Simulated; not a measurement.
The calculation used DFT PBE, scalar-relativistic, plane waves, PAW. All cells share a 420 eV cutoff and Γ-centred k meshes spaced at most about 0.3 Å⁻¹ (about 0.25 or finer for metals, 2π included). No spin polarisation in the final relaxations.

These are static total energies at zero pressure.

Two forms of Al₅C were relaxed alike.

1.

```cif
data_structure
_symmetry_space_group_name_H-M 'P6/mmm'
_symmetry_Int_Tables_number 191
_cell_length_a 4.5606
_cell_length_b 4.5606
_cell_length_c 5.2544
_cell_angle_alpha 90.000
_cell_angle_beta 90.000
_cell_angle_gamma 120.000
_cell_volume 94.64
loop_
_atom_site_label
_atom_site_type_symbol
_atom_site_symmetry_multiplicity
_atom_site_Wyckoff_symbol
_atom_site_fract_x
_atom_site_fract_y
_atom_site_fract_z
_atom_site_occupancy
Al1 Al 4 h 0.33333 0.66667 0.24515 1
Al2 Al 1 b 0.00000 0.00000 0.50000 1
C1 C 1 a 0.00000 0.00000 0.00000 1
```

2.

```cif
data_structure
_symmetry_space_group_name_H-M 'F-43m'
_symmetry_Int_Tables_number 216
_cell_length_a 7.3190
_cell_length_b 7.3190
_cell_length_c 7.3190
_cell_angle_alpha 90.000
_cell_angle_beta 90.000
_cell_angle_gamma 90.000
_cell_volume 392.07
loop_
_atom_site_label
_atom_site_type_symbol
_atom_site_symmetry_multiplicity
_atom_site_Wyckoff_symbol
_atom_site_fract_x
_atom_site_fract_y
_atom_site_fract_z
_atom_site_occupancy
Al1 Al 4 d 0.25000 0.25000 0.75000 1
Al2 Al 16 e 0.12491 0.37509 0.12491 1
C1 C 4 a 0.00000 0.00000 0.00000 1
```

Question: Which would you expect to be lower, and how large is the difference?

Answer: Cell 1 is lower, by 152 meV/atom. Cell 1 has space group P6/mmm (No. 191), 15.8 Å³/atom and no gap on its mesh; cell 2 has space group F-43m (No. 216), 16.3 Å³/atom and no gap. Counting Al atoms around C (those within 1.25 times the shortest such distance or 1.15 times the sum of covalent radii; a plus sign parts nearer from farther groups; the shortest distance is added where it is long for a bond), cell 1 has C 2+12 from 2.6 Å and cell 2 has C 16 from 3.0 Å. The denser one is the lower, and pressure would at first widen the difference. Even the lower one lies +0.92 eV/atom against the reference forms of the elements (uncorrected), so neither is stable at this level. In cell 1, around Al on a site of symmetry 3m lie 5 Al at 2.58–2.68 Å, 3 C at 2.93 Å and 3 Al at 2.95 Å; Al on a site of symmetry 6/mmm is surrounded by 2 C at 2.63 Å and 12 Al at 2.95 Å; C has 2 Al at 2.63 Å and 12 Al at 2.93 Å. In cell 2, around Al on a site of symmetry -43m lie 12 Al at 3.03 Å and 4 C at 3.17 Å; Al on a site of symmetry 3m has 6 Al at 2.59 Å, 3 Al at 3.03 Å and 3 C at 3.03 Å; around C lie 16 Al at 3.03–3.17 Å (long contacts). Both come from invented guesses.

A magnetic state wasn't ruled out in cells without spin, among them F-43m. Cells relaxed within their symmetry can be saddle points.

Time and hardware: of two of the runs behind this (PBE cell relaxation; inputs of 6 atoms), the shorter needed 10 s of wall time and the longer 48 s, on one thread of AMD EPYC 9R45 (Zen 5) or Intel Xeon Platinum 8259CL (Skylake/Cascade Lake). Launch command: `dft run input.yaml --threads 1 --pin off --max-ram 2048MiB --backend cpu --events-out ev --progress --plain --runs-dir out`. The hosts were shared with other jobs. The program was a development build.
